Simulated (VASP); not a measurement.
Runs of VASP 6.6.1 on SiP. Symmetry: Pm-3m, No. 221, cubic system. The conventional cell has a = 3.052 Å, b = 3.052 Å, c = 3.052 Å, α = 90.00°, β = 90.00°, γ = 90.00°. Si (site symmetry m-3m) has 8 P at 2.64 Å as nearest neighbours. Around P (site symmetry m-3m) lie 8 Si at 2.64 Å. The cell was built by a generator and needn't be a form met in nature.

| task | level | potentials or basis | cell | k mesh | cutoff (eV) | smearing | grid for exact exchange (PRECFOCK) | exchange at q = 0 | mesh quality | gap on the mesh (eV) | pressure (GPa) |
| --- | --- | --- | --- | --- | --- | --- | --- | --- | --- | --- | --- |
| single point | PBE | VASP PAW PBE potentials, release 64 (Si, P) | as given | 9 × 9 × 9 | 520 | fermi-dirac 0.05 eV | - | - | not flagged | none | (a) |
| relaxation of cell and atoms | PBE | VASP PAW PBE potentials, release 64 (Si, P) | relaxed | 9 × 9 × 9 | 600 | gaussian 0.05 eV | - | - | not flagged | - | 0.0 |
| relaxation of the atoms | LDA | VASP PAW LDA potentials, release 64 (Si, P) | atoms relaxed | 9 × 9 × 9 | 520 | gaussian 0.05 eV | - | - | not flagged | - | -5.3 |
| optical spectrum | r2SCANh+D3(BJ) | VASP PAW PBE potentials, release 64 (Si, P) | as given | 5 × 5 × 5 | 500 | gaussian 0.05 eV | Normal | truncated | coarse | none | -1.8 |

Alike in all rows: no spin polarisation.

Fill in the values left out.

(a) -1.1.

Caveats: some runs use coarse meshes; the bands computed are all filled at some k points, so no gap is given (some runs); the PAW data sets were made with another functional, which shifts forces and pressure a little (some runs); pairwise dispersion overbinds metals, which lowers pressure and volume (some runs).

A k mesh can miss the band edges.

A gap of «none» marks a metal or a gap under the smearing width.

Not every run made on this cell is shown here.

Run times: 4 timed runs behind this (inputs of 2 atoms) took 9.7 s to 28 min of wall time each, on one MPI rank of Intel Xeon Platinum 8375C (Ice Lake). Of these: LDA relaxation, 9.7 s; PBE single point, 11 s; PBE cell relaxation, 18 s. Launch command: `mpirun -np 1 vasp_std > vasp.out`. Each time covers all that its run computed. The hosts were shared with other jobs.
